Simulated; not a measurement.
## Relaxing Sn3C

Theory: DFT PBE, scalar-relativistic, plane waves, PAW. Cutoff 420 eV, Γ-centred k mesh, Gaussian smearing, no spin polarisation in the final step.

The start puts Sn3C on the ReO3 structure type (Pm-3m, No. 221), with C in place of Re, Sn in place of O, at a guessed volume.

```
Sn C
1.0
     4.74791    0.00000    0.00000
     0.00000    4.74791    0.00000
     0.00000    0.00000    4.74791
Sn C
3 1
Direct
  0.50000 0.00000 0.00000
  0.00000 0.50000 0.00000
  0.00000 0.00000 0.50000
  0.00000 0.00000 0.00000
```

Cell and atoms relax at zero pressure; the relaxation can't lower the symmetry of the start.

The zero of energy is the elements' standard structures at the same level; no fitted shifts are applied.

Question: Which crystal results?

Answer: It keeps Pm-3m (No. 221). The result has the ReO3 structure. Conventional cell: a = 4.833 Å. Around Sn lie 2 C at 2.42 Å; C is coordinated by 6 Sn at 2.42 Å.

```cif
data_structure
_symmetry_space_group_name_H-M 'Pm-3m'
_symmetry_Int_Tables_number 221
_cell_length_a 4.8325
_cell_length_b 4.8325
_cell_length_c 4.8325
_cell_angle_alpha 90.000
_cell_angle_beta 90.000
_cell_angle_gamma 90.000
_cell_volume 112.86
loop_
_atom_site_label
_atom_site_type_symbol
_atom_site_symmetry_multiplicity
_atom_site_Wyckoff_symbol
_atom_site_fract_x
_atom_site_fract_y
_atom_site_fract_z
_atom_site_occupancy
Sn1 Sn 3 d 0.50000 0.00000 0.00000 1
C1 C 1 a 0.00000 0.00000 0.00000 1
```

Question: What are its volume, energy, density and gap?

Answer: The volume per atom is 28.21 Å³. The density is 5.42 g/cm³ and the energy over the elements is 1.16 eV/atom. The gap on the 10×10×10 mesh is 0 eV (a metal).

The final run used a 10×10×10 mesh on its 4-atom cell and 0.10 eV smearing. For metals, differences of a few meV/atom aren't resolved. A structure relaxed within its symmetry needn't be a true minimum.

Cost: 2 runs of about 0.43 core-minutes in all, on Intel Xeon 6975P-C (Granite Rapids) (shared hosts).